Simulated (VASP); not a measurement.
# Mg: molecular dynamics at constant energy

Mg, P6_3/mmc (no. 194), 16 atoms in the cell. PBE, molecular dynamics; PAW potentials Mg (PBE set).

Ensemble: NVE; Starting temperature (K): 1600.

## Input

INCAR:
```
SYSTEM = Mg
GGA = PE ; PREC = Normal
ENCUT = 200 ; EDIFF = 1E-6
NELMIN = 4 ; NELM = 60
ALGO = Fast ; LREAL = Auto
LASPH = .True. ; ISMEAR = -1
SIGMA = 0.069 ; ISYM = 0
LWAVE = .False. ; LCHARG = .False.
IBRION = 0 ; NSW = 60
POTIM = 2.0 ; TEBEG = 1600
ISIF = 2 ; RANDOM_SEED = 619195 0 0
MDALGO = 1 ; ANDERSEN_PROB = 0.0
KPAR = 2
```

KPOINTS:
```
k-points
0
Monkhorst-Pack
  2 2 2
```

POSCAR:
```
Mg
1.0
    6.4186000000      0.0000000000      0.0000000000
    0.0000000000      5.5586706568      0.0000000000
    0.0000000000      0.0000000000     10.4206000000
Mg
16
Direct
    0.2500000000      0.1666666666      0.3750000000
    0.2500000000      0.1666666666      0.8750000000
    0.7500000000      0.1666666666      0.3750000000
    0.7500000000      0.1666666666      0.8750000000
    0.0000000001      0.6666666666      0.3750000000
    0.0000000001      0.6666666666      0.8750000000
    0.5000000000      0.6666666666      0.3750000000
    0.5000000000      0.6666666666      0.8750000000
    0.0000000000      0.3333333334      0.1250000000
    0.0000000000      0.3333333334      0.6250000000
    0.5000000000      0.3333333334      0.1250000000
    0.5000000000      0.3333333334      0.6250000000
    0.2500000000      0.8333333334      0.1250000000
    0.2500000000      0.8333333334      0.6250000000
    0.7500000000      0.8333333334      0.1250000000
    0.7500000000      0.8333333334      0.6250000000
```

Commands:
```
cat potpaw_PBE.64/Mg/POTCAR > POTCAR
mpirun -np 2 vasp_std > vasp.out
```

## Result

- Rise of the mean potential energy above the start (meV/atom): 99.2
- Mean temperature (K): 783
- Standard error of the mean temperature (K): 142.9
- Electronic steps per ionic step after the first: 4.1

Course of the run:

| Time (fs) | Temperature (K) | Potential energy less the first (meV/atom) |
|---|---|---|
| 2 | 1600 | 0.0 |
| 12 | 1412 | 22.7 |
| 20 | 1041 | 67.8 |
| 30 | 538 | 128.9 |
| 38 | 340 | 152.9 |
| 48 | 439 | 140.8 |
| 56 | 643 | 116.1 |
| 66 | 811 | 95.6 |
| 74 | 805 | 96.4 |
| 84 | 676 | 112.1 |
| 92 | 587 | 122.9 |
| 102 | 631 | 117.6 |
| 110 | 787 | 98.6 |
| 120 | 1001 | 72.7 |

The mean temperature lies below the starting 1600 K, since the atoms start on their sites and part of their kinetic energy turns into potential energy.

REPORT:
```
MDALGO =   1
         ANDERSEN_PROB =  0.00000000
               SCALING =       0
                 CNEXP =     9.000   14.000
           RANDOM_SEED =            619195                0                0

   original number of atomic DOF:         45
   number of independent constraints:      0
   number of active DOF:                  45

========================================
         MD step No.       1
========================================

  Atomic velocities initialized by STEP_tb

  >Energies
                    E_tot             E_pot             E_kin               EPS                ES
   e_b>   -0.20968769E+02   -0.24070979E+02    0.31022095E+01    0.00000000E+00    0.00000000E+00

  >Temperature
               T_sim     T_inst
   tmprt>   1600.000   1599.975

  >Thermostat, num. of collisions:                0

           RANDOM_SEED =            619195              192                0

[... steps left out ...]

========================================
         MD step No.      60
========================================

  >Energies
                    E_tot             E_pot             E_kin               EPS                ES
   e_b>   -0.20967030E+02   -0.22908532E+02    0.19415019E+01    0.00000000E+00    0.00000000E+00

  >Temperature
               T_sim     T_inst
   tmprt>   1600.000   1001.336

  >Thermostat, num. of collisions:                0

           RANDOM_SEED =            619195             5856                0
```

OSZICAR:
```
N       E                     dE             d eps       ncg     rms          rms(c)
DAV:   1     0.122201586384E+02    0.12220E+02   -0.51522E+03   200   0.431E+02
DAV:   2    -0.227482841541E+02   -0.34968E+02   -0.32504E+02   246   0.677E+01
DAV:   3    -0.241561992345E+02   -0.14079E+01   -0.13460E+01   272   0.121E+01
DAV:   4    -0.241722820508E+02   -0.16083E-01   -0.16041E-01   216   0.151E+00
DAV:   5    -0.241724960399E+02   -0.21399E-03   -0.21389E-03   271   0.147E-01    0.279E+00
RMM:   6    -0.241307365523E+02    0.41759E-01   -0.34636E-03   200   0.369E-01    0.179E+00
RMM:   7    -0.240708710414E+02    0.59866E-01   -0.15967E-02   200   0.733E-01    0.911E-02
RMM:   8    -0.240709847266E+02   -0.11369E-03   -0.92509E-04   200   0.163E-01    0.224E-02
RMM:   9    -0.240709777426E+02    0.69839E-05   -0.10532E-04   200   0.530E-02    0.283E-03
RMM:  10    -0.240709791314E+02   -0.13888E-05   -0.29837E-05   204   0.246E-02    0.207E-03
RMM:  11    -0.240709789685E+02    0.16293E-06   -0.33363E-06   160   0.959E-03
      1 T=  1600. E= -.20968769E+02 F= -.24070979E+02 E0= -.23996665E+02  EK= 0.31022E+01 SP= 0.00E+00 SK= 0.00E+00
[... left out ...]
     58 T=   924. E= -.20966788E+02 F= -.22757975E+02 E0= -.22679751E+02  EK= 0.17912E+01 SP= 0.00E+00 SK= 0.00E+00
     59 T=   965. E= -.20966918E+02 F= -.22837517E+02 E0= -.22759053E+02  EK= 0.18706E+01 SP= 0.00E+00 SK= 0.00E+00
[... last step whole ...]
       N       E                     dE             d eps       ncg     rms          rms(c)
DAV:   1    -0.229085040586E+02   -0.70987E-01   -0.37038E-03   270   0.459E-01    0.199E-03
RMM:   2    -0.229085291909E+02   -0.25132E-04   -0.24977E-04   200   0.627E-02    0.911E-04
RMM:   3    -0.229085317958E+02   -0.26048E-05   -0.23452E-05   195   0.210E-02    0.650E-04
RMM:   4    -0.229085322232E+02   -0.42748E-06   -0.40408E-06   158   0.814E-03
     60 T=  1001. E= -.20967030E+02 F= -.22908532E+02 E0= -.22829814E+02  EK= 0.19415E+01 SP= 0.00E+00 SK= 0.00E+00
```

Limits: 120 fs of 16 atoms are too short for converged averages.

VASP 6.6.1 took 263 s on 2 cores (Intel Xeon Platinum 8559C (Emerald Rapids)), a shared host.
